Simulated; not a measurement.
Level of theory: DFT PBE, scalar-relativistic, plane waves, PAW. Cutoff 420 eV, Γ-centred meshes of about 0.25 Å⁻¹ or finer for metals and 0.3 Å⁻¹ for insulators (2π included), Gaussian smearing. No spin polarisation.

These are static total energies at zero pressure.

Compare these two cells of Ta5Ti3, each relaxed at this level.

A.

```cif
data_structure
_symmetry_space_group_name_H-M 'Im-3m'
_symmetry_Int_Tables_number 229
_cell_length_a 6.5745
_cell_length_b 6.5745
_cell_length_c 6.5745
_cell_angle_alpha 90.000
_cell_angle_beta 90.000
_cell_angle_gamma 90.000
_cell_volume 284.18
loop_
_atom_site_label
_atom_site_type_symbol
_atom_site_symmetry_multiplicity
_atom_site_Wyckoff_symbol
_atom_site_fract_x
_atom_site_fract_y
_atom_site_fract_z
_atom_site_occupancy
Ti1 Ti 6 b 0.00000 0.50000 0.00000 1
Ta1 Ta 8 c 0.25000 0.25000 0.25000 1
Ta2 Ta 2 a 0.00000 0.00000 0.00000 1
```

B.

```cif
data_structure
_symmetry_space_group_name_H-M 'P4/mmm'
_symmetry_Int_Tables_number 123
_cell_length_a 3.3048
_cell_length_b 3.3048
_cell_length_c 13.1247
_cell_angle_alpha 90.000
_cell_angle_beta 90.000
_cell_angle_gamma 90.000
_cell_volume 143.34
loop_
_atom_site_label
_atom_site_type_symbol
_atom_site_symmetry_multiplicity
_atom_site_Wyckoff_symbol
_atom_site_fract_x
_atom_site_fract_y
_atom_site_fract_z
_atom_site_occupancy
Ti1 Ti 2 h 0.50000 0.50000 0.62423 1
Ti2 Ti 1 b 0.00000 0.00000 0.50000 1
Ta1 Ta 2 g 0.00000 0.00000 0.74664 1
Ta2 Ta 1 a 0.00000 0.00000 0.00000 1
Ta3 Ta 2 h 0.50000 0.50000 0.87202 1
```

Question: Which arrangement of the elements on these sites is preferred, and by what margin?

Answer: B is lower, by 23 meV/atom. The two share one framework of sites and differ in which element sits where. A has Ti and Ta ordered on bcc sites, space group Im-3m (No. 229), 17.8 Å³/atom and no gap on its mesh; B has Ti and Ta ordered on bcc sites, space group P4/mmm (No. 123), 17.9 Å³/atom and no gap. Counting all near atoms (those within 1.25 times the shortest distance at each site; a plus sign parts nearer from farther groups), A and B both have Ta 8+6, Ti 8+6. Even the lower one lies +0.05 eV/atom against the reference forms of the elements (uncorrected), so neither is stable at this level. In A, Ti has 8 Ta at 2.85 Å, 2 Ta at 3.29 Å and 4 Ti at 3.29 Å; around Ta on a site of symmetry -3m lie 2 Ta at 2.85 Å, 6 Ti at 2.85 Å and 6 Ta at 3.29 Å; around Ta on a site of symmetry m-3m lie 8 Ta at 2.85 Å and 6 Ti at 3.29 Å. In B, Ti on a site of symmetry 4mm is surrounded by 4 Ta at 2.84 Å, 4 Ti at 2.85 Å, 1 Ta at 3.25 Å and 5 Ti at 3.26–3.30 Å; Ti on a site of symmetry 4/mmm is surrounded by 8 Ti at 2.85 Å, 2 Ta at 3.24 Å and 4 Ti at 3.30 Å; Ta on a site of symmetry 4mm is surrounded by 4 Ti at 2.84 Å, 4 Ta at 2.86 Å, 1 Ti at 3.24 Å and 5 Ta at 3.30–3.33 Å; 2 more sites not described. Both come from trial cells of a structure search, whose lowest cell (Amm2, 17.9 Å³/atom) lies 26 meV/atom below the lower of the two.

For metals, differences of a few meV/atom aren't resolved. Spin–orbit coupling, which can matter for Ta, is left out. Trial moments fell under 0.15 μB along the way in Im-3m and P4/mmm; another start might hold them. With atoms moved at random, B came back. A had no clear such test and can be a saddle point.

Wall-clock times with 8 atoms in the input, where recorded: PBE single point (2 runs), 19 to 43 s each; PBE cell relaxation (2 runs), 58 s to 2.7 min each. They ran on one thread of Intel Xeon Platinum 8259CL (Skylake/Cascade Lake). Launch command: `dft run input.yaml --threads 1 --pin off --max-ram 2560MiB --backend cpu --events-out ev --progress --plain --runs-dir out`. This isn't a like-for-like benchmark. The hosts were shared with other jobs. The program was a development build.
